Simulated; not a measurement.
**Structure relaxation of Ga3ReN3**

These are results of an electronic-structure code, DFT PBE, scalar-relativistic, plane waves, PAW, not measurements. Cutoff 420 eV, Γ-centred k mesh, Gaussian smearing, collinear spin, first started from parallel moments.

Ga3ReN3 was placed on the sites of a reported Ca3PCl3 cell (Pm-3m, No. 221), with Re in place of P, Ga in place of Ca, N in place of Cl, at a guessed volume.

```
Ga Re N
1.0
     4.53293    0.00000    0.00000
     0.00000    4.53293    0.00000
     0.00000    0.00000    4.53293
Ga Re N
3 1 3
Direct
  0.50000 0.00000 0.00000
  0.00000 0.50000 0.00000
  0.00000 0.00000 0.50000
  0.00000 0.00000 0.00000
  0.00000 0.50000 0.50000
  0.50000 0.00000 0.50000
  0.50000 0.50000 0.00000
```

Cell and atoms relax at zero pressure; the relaxation can't lower the symmetry of the start. After a coarse first stage the cell is made exact in the group found at 0.06 Å.

Energies over the elements count from the elements' standard structures at the same level (N₂ as a molecule), with no empirical corrections.

(1) Which crystal results?

(2) What are its volume, energy, gap and moment?

## Answers

(1) It keeps Pm-3m (No. 221). Conventional cell: a = 4.843 Å. Ga has 2 Re at 2.42 Å and 4 N at 2.42 Å; Re is coordinated by 6 Ga at 2.42 Å; N is coordinated by 4 Ga at 2.42 Å.

Space group Pm-3m (No. 221). a = 4.843 Å, b = 4.843 Å, c = 4.843 Å, α = 90.00°, β = 90.00°, γ = 90.00°
```tsv
atom	site	symmetry	x	y	z
Ga	3d	4/mm.m	0.5000	0.0000	0.0000
Re	1a	m-3m	0.0000	0.0000	0.0000
N	3c	4/mm.m	0.0000	0.5000	0.5000
```

(2) The volume per atom is 16.23 Å³ and the density is 6.39 g/cm³. The energy over the elements is 1.85 eV/atom, the gap on the 8×8×8 mesh is 0 eV (a metal) and the net moment per atom is 0.80 μB. The largest site moment is 1.34 μB.

The final run used a 8×8×8 mesh on its 7-atom cell and 0.10 eV smearing. For metals, differences of a few meV/atom aren't resolved. Spin–orbit coupling is left out. Symmetry constrained the relaxation, so the result can be a saddle point.

Cost: 3 runs of about 1.6 core-minutes in all, on Oxide Virtual Turin-like Processor (Zen 5) (shared hosts).